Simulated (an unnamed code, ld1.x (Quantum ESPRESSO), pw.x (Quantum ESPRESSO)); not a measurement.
## cerium (Ce): does the PAW potential hold in the solid?

ld1.x (Quantum ESPRESSO) 7.5 input, shortened:

```
&input
   title='Ce', zed=58., rel=1, dft='PBE', iswitch=3,
   config='[Xe] 4f1 5d0 6s0 6p0'
 /
 &inputp
   pseudotype=3, lpaw=.true., tm=.true., lloc=-1, rcloc=1.85,
   nlcc=.false.,
   which_augfun='PSQ', rmatch_augfun_nc=.true.
 /
8
5S  1  0   2.00   0.00  1.95  2.05  0.0
6S  2  0   0.00   0.00  1.95  2.05  0.0
5P  2  1   6.00   0.00  2.85  3.05  0.0
6P  3  1   0.00   0.00  2.85  3.05  0.0
5D  3  2   0.00   0.00  2.60  3.45  0.0
5D  3  2   0.00  -0.10  2.60  3.45  0.0
4F  4  3   1.00   0.00  1.60  1.70  0.0
4F  4  3   0.00   3.15  1.60  1.70  0.0
 &test
   configts(1)='4f1 5s2 5p6 5d0 6s0 6p0'
 /
```

Atomic tests: configuration tests: test run stopped at test 5 of 7 (negative rho); lowest eigenvalue of the overlap operator: -0.17 (p channel); it is negative, so in a basis up to 400 Ry S is not positive definite; density cutoff estimated by the generator: 230 Ry.

Crystal test: bcc Ce in pw.x 7.5, no spin, 12³ k-points, Fermi–Dirac smearing 0.01 Ry, cutoffs 60/480 Ry. The lattice is a test structure that the element need not adopt, and mesh and smearing are coarse. Spin polarisation and strong correlation are left out, which matters for this element.

pw.x input:

```
&control
  calculation='scf', prefix='x', pseudo_dir='./', outdir='./tmp', tstress=.true., disk_io='none'
/
&system
  ibrav=0, nat=1, ntyp=1, ecutwfc=60, ecutrho=480, nbnd=14,
  occupations='smearing', smearing='fd', degauss=0.01
/
&electrons
  conv_thr=1e-09, mixing_beta=0.4, electron_maxstep=70
/
ATOMIC_SPECIES
Ce 1.0 Ce.UPF
CELL_PARAMETERS angstrom
  -1.92649852 1.92649852 1.92649852
  1.92649852 -1.92649852 1.92649852
  1.92649852 1.92649852 -1.92649852
ATOMIC_POSITIONS crystal
Ce 0.0000 0.0000 0.0000
K_POINTS automatic
12 12 12 0 0 0
```

```bash
pw.x < Ce.scf.in > Ce.scf.out
```

Q: How does the run end?

A: Failed (cdiaghg: S matrix not positive definite). The atomic test gives a lowest overlap eigenvalue of -0.17 in the p channel. The largest radius (3.45 bohr) exceeds half the bond length (3.15 bohr), so the spheres overlap, which is one possible source of error among others. The ghost test of this file was not conclusive. Its overlap operator is not positive definite. Atomic configuration tests: test run stopped at test 5 of 7 (negative rho). The log shows:

```
Message from routine setup:
     using ibrav=0 with symmetry is DISCOURAGED, use correct ibrav instead
     lattice parameter (alat)  =       6.3056  a.u.
     unit-cell volume          =     193.0024 (a.u.)^3
     number of electrons       =        12.00
     number of Kohn-Sham states=           14
     kinetic-energy cutoff     =      60.0000  Ry
     charge density cutoff     =     480.0000  Ry
     scf convergence threshold =      1.0E-09
     Exchange-correlation= SLA  PW   PBX  PBC
     number of k points=    72  Fermi-Dirac smearing, width (Ry)=  0.0100
     iteration #  1     ecut=    60.00 Ry     beta= 0.40
     total energy              =    -482.27486876 Ry
     estimated scf accuracy    <       3.99576736 Ry
     iteration #  2     ecut=    60.00 Ry     beta= 0.40
     total energy              =    -481.55667549 Ry
     estimated scf accuracy    <       1.07481133 Ry
     iteration #  3     ecut=    60.00 Ry     beta= 0.40
     total energy              =    -482.12743615 Ry
     estimated scf accuracy    <       7.03225359 Ry
     iteration #  4     ecut=    60.00 Ry     beta= 0.40
     total energy              =    -481.81215242 Ry
     estimated scf accuracy    <       3.50874100 Ry
     iteration #  5     ecut=    60.00 Ry     beta= 0.40
     total energy              =    -481.97267976 Ry
     estimated scf accuracy    <       0.19450122 Ry
     iteration #  6     ecut=    60.00 Ry     beta= 0.40
     Error in routine cdiaghg (48):
     S matrix not positive definite
```
